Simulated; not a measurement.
The calculation used DFT PBE, scalar-relativistic, plane waves, PAW. Cutoff 420 eV, Γ-centred meshes of about 0.25 Å⁻¹ or finer for metals and 0.3 Å⁻¹ for insulators (2π included), Gaussian smearing. No spin polarisation.

Relaxed structures of Cd3N2, with energies over the first row. Coordination counts N atoms around Cd (those within 1.25 times the shortest such distance or 1.15 times the sum of covalent radii; a plus sign parts nearer from farther groups; the shortest distance is added where it is long for a bond; a slash parts the counts of unlike sites).

```json
{"#": "1", "form": "P6/mmm", "sites": "Cd 3f; N 2e", "V (Å³/atom)": "29.0", "coordination": "Cd 4+4 from 3.5 Å", "ΔE (meV/atom)": "0"}
{"#": "2", "form": "Cmmm", "sites": "Cd 4l, 2c; N 4j", "V (Å³/atom)": "53.1", "coordination": "Cd 2+4 from 3.5 Å/6+2 from 4.5 Å", "ΔE (meV/atom)": "87"}
```

A further structure, relaxed alike:

Space group P-6m2 (No. 187). a = 9.650 Å, b = 9.650 Å, c = 4.242 Å, α = 90.00°, β = 90.00°, γ = 120.00°
| atom | site | symmetry | x | y | z |
| --- | --- | --- | --- | --- | --- |
| Cd | 3j | mm2 | 0.4478 | 0.5522 | 0.0000 |
| N | 2i | 3m. | 0.6667 | 0.3333 | 0.3699 |

Task: Place it among the others.

Result: It falls between rows 1 and 2, 67 meV/atom above row 1, with space group P-6m2 (No. 187) and 68.4 Å³/atom. Counting N atoms around Cd, this cell has Cd 2+2 from 4.0 Å and row 1 has Cd 4+4 from 3.5 Å. This cell and row 1 both hold N–N pairs as short as in free N₂ molecules. Cd is surrounded by 2 Cd at 3.31 Å; around N lies 1 N at 1.10 Å.

Even the lowest cell shown lies +0.31 eV/atom against the elements' standard structures at this level. For metals, differences of a few meV/atom aren't resolved. Weakly bound directions are ill-defined at this level, which has no dispersion term (P6/mmm, P-6m2, Cmmm), and this can change margins and order among such cells. Trial moments fell under 0.15 μB along the way in P6/mmm and Cmmm; another start might hold them. Row 1 has imaginary phonons (to 41i cm⁻¹ on its k mesh, which matters in a metal), so it may be a saddle point. A kick in its own cell came back all the same. Other cells relaxed within their symmetry can be saddle points. Some types were kept out of the candidates beforehand, so the set may lack a known form.

Wall times, where recorded: PBE single point (4 runs, 5 atoms), 12 to 43 s each on one thread; PBE cell relaxation (3 runs, 5 atoms), 40 s to 2 min each on one thread; PBE phonon run, 2.5 min on 3 threads. They ran on Intel Xeon Platinum 8375C (Ice Lake). Launch command of the longest: `dft run input.yaml --threads 3 --pin off --max-ram 7680MiB --backend cpu --events-out ev --progress --plain --runs-dir out`. Each time covers all that its run computed. The hosts were shared with other jobs. The program was a development build.
